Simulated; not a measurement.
Input

```yaml
crystal:
  lattice:
    - [-3.1040317289, 3.1040081441, 1.1738889295]
    - [3.1040081441, -3.1040317289, 1.1738889295]
    - [1.7424501971, 1.7424501971, -1.1739321251]
  atoms:
    - { symbol: V, position: [7.4908e-06, 0.9999925092, 1.0] }
    - { symbol: V, position: [0.7499925092, 0.2500074908, 0.5] }
hamiltonian:
  xc: lda
  pseudopotentials:
    kind: paw_fr
    paw:
      V: "pseudopotentials/V.paw"
basis:
  ecutwfc: 420
  fft_grid_basis: typed
kpoints:
  mp_grid: { grid: [15, 15, 13], shift: [0, 0, 0] }
magnetization:
  noncollinear: true
  spin_orbit: true
scf:
  occupations: { method: fermi_dirac, width: 0.1 }
```

Terminal output

```
Warning: the record states the generating functional pbe (its physics header spells it `PBE`), which answers neither for hamiltonian.xc's functional nor for the lda family's — results may be inconsistent (PPs are generated against a specific XC)
Engine: dft, aarch64-unknown-linux-gnu
Pseudopotentials: kind: paw_fr
Pseudopotential: V, paw_fr, valence charge 13, recommended cutoff 420 eV (normal) 
Functional definition: SPW92
  exchange = slater_x
  correlation = pw_c
non-collinear run that drives no moment, with spin-orbit: no starting moment large enough to seed its density (crystal.atoms[].spin), no starting occupations that ask for one, no magnetisation constraint and no magnetic field, so the semilocal B_xc is pinned to zero
Crystal: 2 atoms, lattice volume = 25.396 Å³
Basis set: ecut = 420 eV, 521 PW (Γ)
Bands: 34, of which v1, the nominal top of the filled ones, is band 26 counted from 1 (25 counted from 0)
Symmetry: 4 space group operations + 4 with time reversal
Magnetic group: BNS 15.86 (UNI 93), of the structure as read, at distance tolerance 2.9e-5 Å
k-points: 784 of 2925
Projection manifold: j_resolved (fully-relativistic pseudo-atomic orbitals)
Non-local potential: V, projectors of the file, l = 0: 3, l = 1: 4, l = 2: 6, l = 3: 2
PAW form: soft (Blöchl's): semilocal exchange-correlation on the pseudo side does not see the compensation charge
PAW frozen core: V, regenerated for the run's functional, and the local potential with it (the file was generated under x = pbe(κ = 0.804, μ = 0.2195149727645171), c = pbe(β = 0.06672455060314922))
PAW one-centre angular grid: V, 590 points (default); XC on 64 Gauss nodes
Initial density: superposition of atomic densities (chi_scale 0.1, normalization cell)
Initial wavefunctions: pseudopotential atomic-orbital guess
Functional: x = slater, c = lda
SCF iter   1: F=—  HF=-5721.448848 eV  |F-HF|=—  |Δ(HF+E_count)|=         —  Δρ=8.94e-2  dr2=1.62e0  dr2_m=0.00e0 (ungated)  ethr=3.10e-3  |M|=0.00e0 ∫|m|=0.00e0 μB  |m|>n=0.0e0 m-floor=0.0e0 τ_xc=0.0e0  β_m=0.30  ⟨swp⟩=5.0  Hψ=58345  notcnv=0  defer=4
SCF iter   2: F=—  HF=-5721.051476 eV  |F-HF|=—  |Δ(HF+E_count)|=   3.97e-1  Δρ=4.96e-2  dr2=4.96e-1  dr2_m=0.00e0 (ungated)  ethr=3.10e-3  |M|=0.00e0 ∫|m|=0.00e0 μB  |m|>n=0.0e0 m-floor=0.0e0 τ_xc=0.0e0  β_m=0.46  ⟨swp⟩=2.1  Hψ=22921  notcnv=0  defer=114
SCF iter   3: F=—  HF=-5720.900132 eV  |F-HF|=—  |Δ(HF+E_count)|=   1.51e-1  Δρ=1.08e-2  dr2=8.58e-3  dr2_m=0.00e0 (ungated)  ethr=1.91e-3  |M|=0.00e0 ∫|m|=0.00e0 μB  |m|>n=0.0e0 m-floor=0.0e0 τ_xc=0.0e0  β_m=0.66  ⟨swp⟩=3.1  Hψ=26243  notcnv=0  defer=114
SCF iter   4: F=—  HF=-5720.907681 eV  |F-HF|=—  |Δ(HF+E_count)|=   7.55e-3  Δρ=2.11e-3  dr2=5.28e-4  dr2_m=0.00e0 (ungated)  ethr=3.30e-5  |M|=0.00e0 ∫|m|=0.00e0 μB  |m|>n=0.0e0 m-floor=0.0e0 τ_xc=0.0e0  β_m=0.73  ⟨swp⟩=2.0  Hψ=26694  notcnv=0  defer=78
SCF iter   5: F=—  HF=-5720.908191 eV  |F-HF|=—  |Δ(HF+E_count)|=   5.09e-4  Δρ=5.70e-4  dr2=5.82e-5  dr2_m=0.00e0 (ungated)  ethr=2.03e-6  |M|=0.00e0 ∫|m|=0.00e0 μB  |m|>n=0.0e0 m-floor=0.0e0 τ_xc=0.0e0  β_m=0.75  ⟨swp⟩=2.4  Hψ=22341  notcnv=0  defer=78
SCF iter   6: F=—  HF=-5720.908180 eV  |F-HF|=—  |Δ(HF+E_count)|=   1.07e-5  Δρ=1.85e-4  dr2=2.17e-5  dr2_m=0.00e0 (ungated)  ethr=2.24e-7  |M|=0.00e0 ∫|m|=0.00e0 μB  |m|>n=0.0e0 m-floor=0.0e0 τ_xc=0.0e0  β_m=0.56  ⟨swp⟩=2.1  Hψ=17809  notcnv=0  defer=78
SCF iter   7: F=—  HF=-5720.908175 eV  |F-HF|=—  |Δ(HF+E_count)|=   5.66e-6  Δρ=7.19e-5  dr2=1.16e-6  dr2_m=0.00e0 (ungated)  ethr=8.33e-8  |M|=0.00e0 ∫|m|=0.00e0 μB  |m|>n=0.0e0 m-floor=0.0e0 τ_xc=0.0e0  β_m=0.53  ⟨swp⟩=2.0  Hψ=17799  notcnv=0  defer=78
SCF iter   8: F=-5720.908174 eV  HF=-5720.908174 eV  |F-HF|=7.84e-9  |Δ(HF+E_count)|=   3.34e-7  Δρ=1.15e-5  dr2=1.83e-8  dr2_m=0.00e0 (ungated)  ethr=3.85e-10  |M|=0.00e0 ∫|m|=0.00e0 μB  |m|>n=0.0e0 m-floor=0.0e0 τ_xc=0.0e0  ⟨swp⟩=1.0  Hψ=42660  notcnv=0
SCF 1 converged in 8 iterations: F = -5720.908174 eV  dr2 = 1.83e-8
SCF converged after 8 iterations
Magnetization: |M| = 0.0000 μB,  M = (+0.0000, +0.0000, +0.0000) μB
Absolute magnetization: 0.0000 μB (∫|m|)
  site 0: m = (+0.0000, +0.0000, +0.0000) μB, |m| = 0.0000 μB  (R = 0.97 Å)
  site 1: m = (+0.0000, +0.0000, +0.0000) μB, |m| = 0.0000 μB  (R = 0.97 Å)
Free energy (F): -5720.908174 eV
Harris-Foulkes:  -5720.908174 eV  (|F-HF|=7.84e-9)
Internal energy: -5720.826991 eV  (E = F + TS)
E sigma→0 (E₀):  -5720.867583 eV
Entropy (-TS):   -0.081183 eV (-40.591 meV/atom)
Fermi energy:    17.540130 eV
--- Per-component energies (eV) ---
  E_band       = -260.753372
  E_kinetic    = 676.711867
  E_local      = -1732.538657  (includes V_loc(G=0)·N_el)
  E_nonlocal   = -80.058213
  E_hartree    = 803.021586
  E_xc         = -259.934603
  E_vxc        = -331.429718  (∫ρ·V_xc dr)
  E_paw        = -2124.752768  (= ΣΔE_a)
  E_vpaw       = -399.487719  (= ΣTr[D̂ρ^β])
  E_aug_tail   = 0.000491  (compensation charges beyond the density's cutoff)
  E_ewald      = -3003.971382
  E_core_change = 0.694689  (= ΣΔE_core)
  E_smearing   = -0.081183  (= −TS)
  E_closure    = 0.000000  (closes the sum)
  Σ components = -5720.908174   (vs F -5720.908174, Δ=0.00e0)
```

Launched by

```sh
dft run input.yaml --threads 2 --pin off --max-ram 5120MiB --backend cpu --events-out ev --progress --plain --runs-dir out
```

On 2 threads of Arm Neoverse V2 (shared host) this took about 47 s of wall time and 93 s of CPU time.
